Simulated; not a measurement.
## Single run: Tl3AsSe3S

Launch command:

```bash
dft run input.yaml --threads 1 --pin off --max-ram 2560MiB --backend cpu --events-out ev --progress --plain --runs-dir out
```

input.yaml:

```yaml
crystal:
  lattice:
    - [5.155404, 3.00348, 2.580202]
    - [-5.117018, 2.945104, 2.570432]
    - [-0.031363, -5.865671, 2.475401]
  atoms:
    - { symbol: Tl, position: [0.20255, 0.210878, 0.583763] }
    - { symbol: Tl, position: [0.570113, 0.201676, 0.20027] }
    - { symbol: Tl, position: [0.240622, 0.6106, 0.239774] }
    - { symbol: Se, position: [0.642988, 0.648123, 0.035802] }
    - { symbol: Se, position: [0.020706, 0.638751, 0.650231] }
    - { symbol: Se, position: [0.648105, 0.04084, 0.646156] }
    - { symbol: As, position: [0.753579, 0.723264, 0.749216] }
    - { symbol: S, position: [0.142479, 0.97144, 0.120266] }
kpoints:
  mp_grid: { grid: [4, 4, 4], shift: [0.0, 0.5, 0.5] }
magnetization:
  spin_polarized: false
scf:
  occupations: { method: methfessel_paxton, width: 0.0608 }
  lower_state_search: "off"
hamiltonian:
  pseudopotentials: { kind: paw }
  xc: pbesol
basis:
  ecutwfc: 500
output:
  forces: true
  stress: true
  eigenvalues: true
  write_density: true
  write_potential: true
  elf: true
  volumetric_format: npy
```

Origin of the cell: a cell with a point defect, so it need not be a known compound.

Output (shortened):

```
Pseudopotentials: kind: paw
Pseudopotential: Tl, paw, valence charge 13, recommended cutoff 420 eV (normal), Tl.paw
Pseudopotential: Se, paw, valence charge 16, recommended cutoff 420 eV (normal), Se.paw
Pseudopotential: As, paw, valence charge 15, recommended cutoff 420 eV (normal), As.paw
Pseudopotential: S, paw, valence charge 6, recommended cutoff 420 eV (normal), S.paw
Functional definition: PBEsol
  exchange = pbesol_x
  correlation = pbesol_c
Crystal: 8 atoms, lattice volume = 230.799 Å³
Basis set: ecut = 500 eV, 5857 PW (Γ), exchange–correlation on 96×96×96 points (8 copies of the dense FFT grid, shifted against one another)
Bands: 65, of which v1, the nominal top of the filled ones, is band 54 counted from 1 (53 counted from 0)
Symmetry: 1 space group operations
Space group: P1 (ITA 1), of the structure as read, at distance tolerance 6.1e-5 Å
k-points: 32 of 64 (time reversal used)
[… 12 lines left out …]
Initial density: superposition of atomic densities (neutral atoms: chi_scale 0, normalization atom), corrected by the library's trained network
Functional: x = pbesol(κ = 0.804, μ = 0.123457), c = pbesol(β = 0.046)
SCF iter   1: F=—  HF=-55856.722955 eV  Δρ=4.49e-3  dr2=8.17e-2  defer=6
SCF iter   2: F=—  HF=-55856.705865 eV  S|Δr|=    0.00e0  Δρ=2.43e-3  dr2=1.62e-2  defer=112
SCF iter   3: F=—  HF=-55856.701112 eV  S|Δr|=    0.00e0  Δρ=9.05e-4  dr2=3.61e-3  defer=112
SCF iter   4: F=—  HF=-55856.700173 eV  S|Δr|=    0.00e0  Δρ=3.62e-4  dr2=6.04e-4  defer=112
SCF iter   5: F=—  HF=-55856.700053 eV  S|Δr|=    0.00e0  Δρ=1.53e-4  dr2=1.42e-4  defer=112
SCF iter   6: F=—  HF=-55856.700029 eV  S|Δr|=    0.00e0  Δρ=7.28e-5  dr2=2.71e-5  defer=112
SCF iter   7: F=—  HF=-55856.700104 eV  S|Δr|=    0.00e0  Δρ=3.72e-5  dr2=8.36e-6  defer=112
SCF iter   8: F=—  HF=-55856.700103 eV  S|Δr|=    0.00e0  Δρ=1.82e-5  dr2=1.63e-6  defer=112
SCF iter   9: F=—  HF=-55856.700102 eV  S|Δr|=    0.00e0  Δρ=7.73e-6  dr2=3.22e-7  defer=112
SCF iter  10: F=-55856.700102 eV  HF=-55856.700102 eV  S|Δr|=    0.00e0  Δρ=2.96e-6  dr2=4.32e-8
SCF 1 converged in 10 iterations: F = -55856.700102 eV  dr2 = 4.32e-8
SCF converged after 10 iterations
Stability not checked: this state was not tested for a lower state beside it, because cold or Methfessel-Paxton smearing, or corrected tetrahedra, fill the levels in a way that the test cannot read (fill_not_monotonic; […]
Free energy (F): -55856.700102 eV
Harris-Foulkes:  -55856.700102 eV  (|F-HF|=3.36e-8)
Internal energy: -55856.699868 eV  (E = F + TS)
E sigma→0 (E₀):  -55856.700044 eV
Entropy (-TS):   -0.000234 eV (-0.029 meV/atom)
Fermi energy:    7.065714 eV
--- Per-component energies (eV) ---
  E_band       = -1571.224699
  E_kinetic    = 1561.063008
  E_local      = -13624.596212  (includes V_loc(G=0)·N_el)
  E_nonlocal   = -1455.490058
  E_hartree    = 6385.767345
  E_xc         = -1169.018112
  E_vxc        = -883.971478  (∫ρ·V_xc dr)
  E_paw        = -38031.784861  (= ΣΔE_a)
  E_vpaw       = 60.232117  (= ΣTr[D̂ρ^β])
  E_aug_tail   = -0.000577  (compensation charges beyond the density's cutoff)
  E_ewald      = -9526.808924
  E_core_change = 4.168524  (= ΣΔE_core)
  E_smearing   = -0.000234  (= −TS)
  Σ components = -55856.700102   (vs F -55856.700102, Δ=0.00e0)
--- Forces (eV/Å), atoms counted from 1 ---
  atom   1  Tl    -0.019428    -0.471485    -0.039505
  atom   2  Tl     0.634598     0.590507     0.381690
  atom   3  Tl    -0.054838     0.007571    -0.141402
  atom   4  Se    -0.129761    -1.362324    -0.293410
  atom   5  Se     2.502010     1.697874    -0.238211
  atom   6  Se     0.492289    -0.306552    -0.046025
  atom   7  As    -2.815176    -0.074877     0.168884
  atom   8  S     -0.609673    -0.080668     0.207926
  max |Σ_I F_I| component: 5.26e-5 eV/Å
--- Stress (GPa, compression-positive) ---
        1.307953       2.811445       0.085447
        2.811446       2.233918       0.515155
        0.085447       0.515155       0.615872
  P = ⅓ Tr σ = 1.3859 GPa (13.859 kbar)
```

Caveats: no spin-orbit coupling, though heavy elements are present.

It ran for 2.7 min on 1 thread of Arm Neoverse N1, with other jobs on the host, peak memory 0.82 GiB, from the program's own first density.
